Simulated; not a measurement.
Level of theory: DFT PBE, scalar-relativistic, plane waves, PAW. All cells share a 420 eV cutoff and Γ-centred k meshes spaced at most about 0.3 Å⁻¹ (about 0.25 or finer for metals, 2π included). Spin is collinear.

Temperature and zero-point effects are left out.

**Question.** Order these relaxed structures of VIn2S3 by energy, lowest first, with the energy over the lowest of them.
A.
(parallel moments up to 1.8 μB)
```xyz
12
Lattice="3.2274 -5.5670 0.0000 3.2274 5.5670 0.0000 -2.0797 0.0000 7.1956" Properties=species:S:1:pos:R:3 pbc="T T T"
In    0.0000    0.0000    0.0000
In    2.1876    0.0000    3.5978
In    2.1876    3.7974    3.5978
In    2.1876   -3.7974    3.5978
V     3.2274    1.8655    0.0000
V     3.2274   -1.8655    0.0000
S     4.1464    0.0000    1.3048
S     0.2288    0.0000    5.8907
S     1.1680    2.0067    1.3844
S     1.1680   -2.0067    1.3844
S     3.2072    2.0067    5.8112
S     3.2072   -2.0067    5.8112
```

B.
(parallel moments up to 1.6 μB)
```xyz
6
Lattice="3.6436 0.0000 0.0000 -1.8218 3.1554 0.0000 0.0000 0.0000 11.0438" Properties=species:S:1:pos:R:3 pbc="T T T"
In    0.0000    2.1036    7.3502
In    1.8218    1.0518    3.6936
V     0.0000    0.0000    0.0000
S     0.0000    2.1036    1.2957
S     1.8218    1.0518    9.7481
S     0.0000    0.0000    5.5219
```

C.
(parallel moments up to 2.0 μB)
```xyz
6
Lattice="3.7577 0.0000 0.0000 -1.8788 3.2542 0.0000 0.0000 0.0000 12.1291" Properties=species:S:1:pos:R:3 pbc="T T T"
In    0.0000    2.1695    7.3702
In    0.0000    2.1695    4.5226
V     0.0000    0.0000    1.1414
S     1.8788    1.0847    8.6357
S     1.8788    1.0847    2.9714
S     0.0000    2.1695    0.2111
```

D.
(parallel moments up to 2.1 μB)
```xyz
12
Lattice="3.5311 -5.8424 0.0000 3.5311 5.8424 0.0000 -2.1970 0.0000 6.1473" Properties=species:S:1:pos:R:3 pbc="T T T"
In    2.9819    0.9727    1.5368
In    1.8834   -0.9727    4.6105
In    2.9819   -2.9696    1.5368
In    1.8834    2.9696    4.6105
V     1.8834   -4.9056    4.6105
V     2.9819    4.9056    1.5368
S     0.6671   -2.9212    3.0736
S     1.7656    2.9212    0.0000
S     4.5396   -0.7595    3.0523
S     3.4411    0.7595    6.1260
S     1.4242   -0.7595    0.0213
S     0.3257    0.7595    3.0949
```

**Answer.** A (0 meV/atom), B (53 meV/atom), D (77 meV/atom), C (117 meV/atom). Forms: A C2/m; B P-3m1; D C2/c; C P3m1. Counting S atoms around In and V (those within 1.25 times the shortest such distance or 1.15 times the sum of covalent radii, 1.27 where that leaves under three; a plus sign parts nearer from farther groups; the shortest distance is added where it exceeds 1.18 times the sum of covalent radii; a slash parts the counts of unlike sites): A has V 6, In 6/6 from 3.0 Å; B has V 6, In 3+3; D has V 4+2, In 4+2; C has V 3+3, In 3. All come from invented guesses.

The k mesh leaves some 4 meV/atom of noise in the energy of each metallic cell. Weakly bound directions are ill-defined at this level, which has no dispersion term (P3m1), and this can change margins and order among such cells. No Hubbard U is applied to the 3d shell of V. The magnetic state reached may not be the lowest. Cells relaxed within their symmetry can be saddle points. Some structure types and database cells were kept out of the candidates from the start, so a known form may be missing.
